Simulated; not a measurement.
Input

```yaml
crystal:
  lattice:
    - [2.2568897211, 0.0, 0.0]
    - [0.0, 2.2568897211, 0.0]
    - [0.0, 0.0, 2.2568897211]
  atoms:
    - { symbol: Co, position: [0.0, 0.0, 0.0] }
hamiltonian:
  xc: blyp
  pseudopotentials:
    kind: paw
    paw:
      Co: "pseudopotentials/Co.paw"
basis:
  ecutwfc: 420
  fft_grid_basis: typed
kpoints:
  mp_grid: { grid: [15, 15, 15], shift: [0, 0, 0] }
magnetization:
  spin_polarized: false
scf:
  occupations: { method: fermi_dirac, width: 0.1 }
  lower_state_search: "off"
output:
  stress: true
  write_density: true
  write_potential: true
  elf: true
  volumetric_format: npy
```

Terminal output

```
Engine: dft, aarch64-unknown-linux-gnu
Pseudopotentials: kind: paw
Pseudopotential: Co, paw, valence charge 17, recommended cutoff 420 eV (normal) 
Functional definition: BLYP
  parameter beta = 0.0042
  parameter a = 0.04918
  parameter b = 0.132
  parameter c = 0.2533
  parameter d = 0.349
  exchange = b88_x(beta = beta)
  correlation = lyp_c(a = a, b = b, c = c, d = d)
Crystal: 1 atoms, lattice volume = 11.496 Å³
Basis set: ecut = 420 eV, 251 PW (Γ), exchange–correlation on 32×32×32 points (8 copies of the dense FFT grid, shifted against one another)
Bands: 13, of which v1, the nominal top of the filled ones, is band 9 counted from 1 (8 counted from 0)
Symmetry: 48 space group operations
Space group: Pm-3m (ITA 221), of the structure as read, at distance tolerance 2.3e-5 Å
k-points: 120 of 3375
Non-local potential: Co, projectors of the file, l = 0: 3, l = 1: 2, l = 2: 3, l = 3: 1
PAW form: soft (Blöchl's): semilocal exchange-correlation on the pseudo side does not see the compensation charge
PAW frozen core: Co, regenerated for the run's functional, and the local potential with it (the file was generated under x = pbe(κ = 0.804, μ = 0.2195149727645171), c = pbe(β = 0.06672455060314922))
PAW one-centre angular grid: Co, 590 points (default); XC on 64 Gauss nodes
Initial density: superposition of atomic densities (neutral atoms: chi_scale 0, normalization atom), corrected by the library's trained network
Initial wavefunctions: pseudopotential atomic-orbital guess
Functional: x = b88, c = lyp
SCF iter   1: F=—  HF=-5133.385912 eV  |F-HF|=—  |Δ(HF+E_count)|=         —  Δρ=2.46e-2  dr2=4.62e-2  ethr=1.77e-3  ⟨swp⟩=5.2  Hψ=7959  notcnv=0
SCF iter   2: F=—  HF=-5133.381970 eV  |F-HF|=—  |Δ(HF+E_count)|=   3.94e-3  Δρ=1.45e-2  dr2=1.81e-2  ethr=2.72e-4  ⟨swp⟩=1.1  Hψ=2539  notcnv=0
SCF iter   3: F=—  HF=-5133.378975 eV  |F-HF|=—  |Δ(HF+E_count)|=   2.99e-3  Δρ=1.98e-3  dr2=2.93e-4  ethr=1.06e-4  ⟨swp⟩=1.1  Hψ=1581  notcnv=0
SCF iter   4: F=—  HF=-5133.378940 eV  |F-HF|=—  |Δ(HF+E_count)|=   3.47e-5  Δρ=4.07e-4  dr2=5.86e-6  ethr=1.72e-6  ⟨swp⟩=2.4  Hψ=2296  notcnv=0
SCF iter   5: F=—  HF=-5133.379000 eV  |F-HF|=—  |Δ(HF+E_count)|=   5.92e-5  Δρ=5.79e-5  dr2=2.08e-7  ethr=3.45e-8  ⟨swp⟩=2.2  Hψ=2349  notcnv=0
SCF iter   6: F=-5133.379000 eV  HF=-5133.379000 eV  |F-HF|=1.66e-10  |Δ(HF+E_count)|=   8.93e-9  Δρ=6.75e-6  dr2=2.45e-9  ethr=5.88e-10  ⟨swp⟩=8.1  Hψ=9958  notcnv=0
SCF 1 converged in 6 iterations: F = -5133.379000 eV  dr2 = 2.45e-9
SCF converged after 6 iterations
Free energy (F): -5133.379000 eV
Harris-Foulkes:  -5133.379000 eV  (|F-HF|=1.66e-10)
Internal energy: -5133.289711 eV  (E = F + TS)
E sigma→0 (E₀):  -5133.334355 eV
Entropy (-TS):   -0.089288 eV (-89.288 meV/atom)
Fermi energy:    17.836570 eV
--- Per-component energies (eV) ---
  E_band       = -254.475447
  E_kinetic    = 457.537515
  E_local      = -3019.222832  (includes V_loc(G=0)·N_el)
  E_nonlocal   = 457.060705
  E_hartree    = 1274.147012
  E_xc         = -157.485903
  E_vxc        = -202.498339  (∫ρ·V_xc dr)
  E_paw        = -1529.475274  (= ΣΔE_a)
  E_vpaw       = -495.643245  (= ΣTr[D̂ρ^β])
  E_aug_tail   = 0.000070  (compensation charges beyond the density's cutoff)
  E_ewald      = -2615.858094
  E_core_change = 0.007090  (= ΣΔE_core)
  E_smearing   = -0.089288  (= −TS)
  E_closure    = -0.000000  (closes the sum)
  Σ components = -5133.379000   (vs F -5133.379000, Δ=0.00e0)
--- Stress (GPa, compression-positive) ---
       16.091551       0.000000       0.000000
        0.000000      16.091551       0.000000
        0.000000       0.000000      16.091551
  P = ⅓ Tr σ = 16.0916 GPa (160.916 kbar)
--- Band table (eV; the first three rows and the last of 120) ---
  k-point 0: bands = ["-76.9090", "-40.0370", "-40.0370", "-40.0370", "9.5037", "14.0440", "14.0440", "18.3467", "18.3467", "18.3467", "38.3928", "38.3928", "38.3928"]
  k-point 1: bands = ["-76.9060", "-40.0579", "-40.0352", "-40.0352", "9.6469", "14.0674", "14.1215", "18.2791", "18.2791", "18.3521", "36.7622", "38.5916", "38.5916"]
  k-point 2: bands = ["-76.8980", "-40.1170", "-40.0302", "-40.0302", "10.0661", "14.1339", "14.3473", "18.0913", "18.0913", "18.3674", "33.9909", "39.1696", "39.1696"]
  k-point 119: bands = ["-76.7199", "-40.3959", "-40.3953", "-40.3953", "14.4041", "14.4583", "14.4583", "19.3112", "19.3112", "30.0282", "30.8746", "30.8746", "31.8800"]
```

Run time: the BLYP equation of state behind this took 0.98 s of wall time on 2 threads (processor not recorded). The program was a development build.
